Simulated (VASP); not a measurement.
# VASP 6.6.1 run: TlBr

INCAR

```
ISIF = 3
PREC = Accurate
LCHARG = .FALSE.
NSW = 30
GGA = PS
EDIFF = 1E-7
SIGMA = 0.02
NELM = 70
BMIX = 0.0001
IMIX = 1
NBANDS = 17
LASPH = .TRUE.
ENCUT = 600
ISMEAR = -1
EDIFFG = -5E-3
LWAVE = .FALSE.
LREAL = .FALSE.
IBRION = 2
AMIX = 2
```

KPOINTS

```
KPOINTS created by Atomic Simulation Environment
0
Gamma
6 6 6
0 0 0
```

POSCAR

```
Tl Br
 1.0000000000000000
     0.0000000000000000    3.7511497329783325    3.7511497329783325
     3.7511497329783325   -0.0000000000000000    3.7511497329783325
     3.7511497329783325    3.7511497329783325   -0.0000000000000000
 Tl  Br
   1   1
Cartesian
 -0.0000000000000000 -0.0000000000000000  0.0000000000000000
  1.8755748664891663  1.8755748664891663  1.8755748664891663
```

The recommended PBE PAW datasets give the neutral cell 20 valence electrons.

Command

```
mpirun -np 1 vasp_std
```

Task: Predict the outcome of this run.

Result: VASP stopped with an error.

OSZICAR

```
N       E                     dE             d eps       ncg     rms          rms(c)
DAV:   1     0.104477398087E+03    0.10448E+03   -0.95401E+03   552   0.107E+03
DAV:   2    -0.460828832813E+00   -0.10494E+03   -0.10139E+03   694   0.218E+02
DAV:   3    -0.604884035101E+01   -0.55880E+01   -0.55746E+01   579   0.426E+01
DAV:   4    -0.610077399858E+01   -0.51934E-01   -0.51925E-01   696   0.478E+00
DAV:   5    -0.610130736227E+01   -0.53336E-03   -0.53336E-03   620   0.483E-01    0.289E+00
DAV:   6    -0.114440181722E+02   -0.53427E+01   -0.32923E+01   548   0.220E+01    0.101E+01
DAV:   7    -0.153932571398E+03   -0.14249E+03   -0.82322E+02  1009   0.112E+02    0.204E+02
DAV:   8    -0.605824729480E+04   -0.59043E+04   -0.46272E+04   881   0.130E+03    0.556E+02
DAV:   9    -0.165768065615E+05   -0.10519E+05   -0.92600E+04   976   0.154E+03    0.128E+03
DAV:  10    -0.331876794343E+05   -0.16611E+05   -0.16080E+05  1088   0.168E+03    0.207E+03
DAV:  11    -0.541535072065E+05   -0.20966E+05   -0.19117E+05  1068   0.241E+03    0.295E+03
DAV:  12    -0.822398614090E+05   -0.28086E+05   -0.27209E+05  1088   0.266E+03    0.390E+03
```

Standard output (part)

```
POSCAR found type information on POSCAR TlBr
 POSCAR found :  2 types and       2 ions
 LDA part: xc-table for (Slater+PW92), standard interpolation
 POSCAR, INCAR and KPOINTS ok, starting setup
 WAVECAR not read
 entering main loop
|     EEEEEEE  RRRRRR   RRRRRR   OOOOOOO  RRRRRR      ###     ###     ###     |
|     E        R     R  R     R  O     O  R     R     ###     ###     ###     |
|     E        R     R  R     R  O     O  R     R     ###     ###     ###     |
|     EEEEE    RRRRRR   RRRRRR   O     O  RRRRRR       #       #       #      |
|     E        R    R   R    R   O     O  R    R      ###     ###     ###     |
|     EEEEEEE  R     R  R     R  OOOOOOO  R     R     ###     ###     ###     |
|     ERROR FEXCP: supplied Exchange-correletion table                        |
|      is too small, maximal index : 4122                                     |
|       ---->  I REFUSE TO CONTINUE WITH THIS SICK JOB ... BYE!!! <----       |
```

The fault: mixing far too strong.

The VASP run behind this (2 atoms in its input) lasted 16 s of wall time on one MPI rank of Intel Xeon 6975P-C. The host was shared with other jobs.
